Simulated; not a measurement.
Theory: DFT PBE, scalar-relativistic, plane waves, PAW. All cells share a 420 eV cutoff and Γ-centred k meshes spaced about 0.3 Å⁻¹ or finer (0.25 for metals, 2π included). No spin polarisation.

All energies are static (0 K, no zero-point motion).

Two forms of SnW6 were relaxed alike.

A.

```yaml
crystal:
  lattice:
    - [-5.00818, 5.00818, 2.47056]
    - [5.00818, -5.00818, 2.47056]
    - [5.00818, 5.00818, -2.47056]
  atoms:
    - { symbol: Sn, position: [0.25000, 0.25000, 0.00000] }
    - { symbol: Sn, position: [0.75000, 0.75000, 0.00000] }
    - { symbol: W, position: [0.89645, 0.60355, 0.50000] }
    - { symbol: W, position: [0.10355, 0.39645, 0.50000] }
    - { symbol: W, position: [0.39645, 0.89645, 0.29290] }
    - { symbol: W, position: [0.60355, 0.10355, 0.70710] }
    - { symbol: W, position: [0.22875, 0.09962, 0.32837] }
    - { symbol: W, position: [0.40038, 0.27125, 0.67163] }
    - { symbol: W, position: [0.59962, 0.72875, 0.32837] }
    - { symbol: W, position: [0.77125, 0.90038, 0.67163] }
    - { symbol: W, position: [0.72875, 0.40038, 0.12913] }
    - { symbol: W, position: [0.90038, 0.22875, 0.12913] }
    - { symbol: W, position: [0.09962, 0.77125, 0.87087] }
    - { symbol: W, position: [0.27125, 0.59962, 0.87087] }
```

B.

```yaml
crystal:
  lattice:
    - [3.19211, 0.00000, 0.00000]
    - [0.00000, 3.19211, 0.00000]
    - [0.00000, 0.00000, 24.09053]
  atoms:
    - { symbol: Sn, position: [0.00000, 0.50000, 0.94089] }
    - { symbol: Sn, position: [0.50000, 0.00000, 0.05911] }
    - { symbol: W, position: [0.00000, 0.50000, 0.14160] }
    - { symbol: W, position: [0.50000, 0.00000, 0.20278] }
    - { symbol: W, position: [0.50000, 0.00000, 0.33486] }
    - { symbol: W, position: [0.00000, 0.50000, 0.40105] }
    - { symbol: W, position: [0.00000, 0.50000, 0.53290] }
    - { symbol: W, position: [0.50000, 0.00000, 0.46710] }
    - { symbol: W, position: [0.00000, 0.50000, 0.66514] }
    - { symbol: W, position: [0.50000, 0.00000, 0.59895] }
    - { symbol: W, position: [0.50000, 0.00000, 0.85840] }
    - { symbol: W, position: [0.00000, 0.50000, 0.79722] }
    - { symbol: W, position: [0.50000, 0.00000, 0.73017] }
    - { symbol: W, position: [0.00000, 0.50000, 0.26983] }
```

Question: Which would you expect to be lower, and how large is the difference?

Answer: B is lower, by 0.74 eV/atom. A has space group I4/mcm (No. 140), 17.7 Å³/atom and no gap on its mesh; B has Sn and W ordered on bcc sites, space group P4/nmm (No. 129), 17.5 Å³/atom and no gap. Counting all near atoms (those within 1.25 times the shortest distance at each site; a plus sign parts nearer from farther groups; a slash parts the counts of unlike sites), A has Sn 2+8, W 6/2+11 and B has Sn 13, W 4+9/8+5/8+6. Even the lower one lies +0.12 eV/atom against the reference forms of the elements (uncorrected), so neither is stable at this level. Both come from trial cells of a structure search.

These runs have no spin–orbit coupling, which can matter for W. Cells relaxed within their symmetry can be saddle points.

Of two of the runs behind this (PBE cell relaxation; inputs of 14 atoms), the shorter took 8.8 min of wall time and the longer 11 min, on one thread of Arm Neoverse V1. Launch command: `dft run input.yaml --threads 1 --pin off --max-ram 2560MiB --backend cpu --events-out ev --progress --plain --runs-dir out`. The hosts were shared, so the times are rough. The program was a development build.
